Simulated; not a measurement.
Computed with an electronic-structure code, DFT PBE, scalar-relativistic, plane waves, PAW. Settings: cutoff 420 eV, Γ-centred meshes spaced at most about 0.3 Å⁻¹, and about 0.25 Å⁻¹ or finer for metals (2π included), Gaussian smearing. No spin polarisation in the final relaxations.

Temperature and zero-point effects are left out.

Compare these two cells of GaB2Sb3, each relaxed at this level.

1.

Space group P3m1 (No. 156). a = 3.925 Å, b = 3.925 Å, c = 9.823 Å, α = 90.00°, β = 90.00°, γ = 120.00°
| atom | site | symmetry | x | y | z |
| --- | --- | --- | --- | --- | --- |
| Ga | 1b | 3m. | 0.3333 | 0.6667 | 0.6621 |
| B | 1a | 3m. | 0.0000 | 0.0000 | 0.0128 |
| B | 1c | 3m. | 0.6667 | 0.3333 | 0.3186 |
| Sb | 1a | 3m. | 0.0000 | 0.0000 | 0.7796 |
| Sb | 1b | 3m. | 0.3333 | 0.6667 | 0.3918 |
| Sb | 1c | 3m. | 0.6667 | 0.3333 | 0.0852 |

2.

Space group I-4m2 (No. 119). a = 3.918 Å, b = 3.918 Å, c = 17.029 Å, α = 90.00°, β = 90.00°, γ = 90.00°
```
atom  site  symmetry       x       y       z
  Ga    2b      -4m2  0.5000  0.5000  0.0000
   B    4e      2mm.  0.5000  0.5000  0.3250
  Sb    2d      -4m2  0.5000  0.0000  0.2500
  Sb    4f      2mm.  0.0000  0.5000  0.0998
```

Question: Which form is favoured at zero pressure, and by what margin per atom?

Answer: Cell 2 is lower, by 28 meV/atom. Cell 1 has Ga and B ordered on zinc blende sites, space group P3m1 (No. 156), 21.8 Å³/atom and no gap on its mesh; cell 2 has Ga and B ordered on zinc blende sites, space group I-4m2 (No. 119), 21.8 Å³/atom and a gap of 0.19 eV. Even the lower one lies +0.32 eV/atom against the reference forms of the elements (uncorrected), so neither is stable at this level. In cell 1, Ga has 4 Sb at 2.54–2.65 Å; B on its first site is surrounded by 4 Sb at 2.29–2.37 Å; around Sb on its first site lie 1 B at 2.29 Å and 3 Ga at 2.54 Å; 3 more sites not described. In cell 2, Ga is surrounded by 4 Sb at 2.59 Å; B has 4 Sb at 2.34 Å; Sb on a site of symmetry -4m2 is surrounded by 4 B at 2.34 Å; 1 more site not described. Both come from invented guesses. A third cell relaxed alike, in Cmc2_1, lies 53 meV/atom below the lower of the two.

Spin–orbit coupling, which can matter for Sb, is left out. Kohn–Sham gaps at this level usually fall short of measured ones. The missing spin–orbit coupling can work the other way here. The zero gap of P3m1 may come from the functional, which often closes small gaps, or the cell may be a true semimetal. Cells relaxed within their symmetry can be saddle points.

Cost: 3 of the runs behind this (PBE cell relaxation; inputs of 6 to 12 atoms) took 2.1 to 5.2 min of wall time each, on one thread of Intel Xeon Platinum 8488C (Sapphire Rapids). Launch command: `dft run input.yaml --threads 1 --pin off --max-ram 2560MiB --backend cpu --events-out ev --progress --plain --runs-dir out`. The hosts were shared, so the times are rough. The program was a development build.
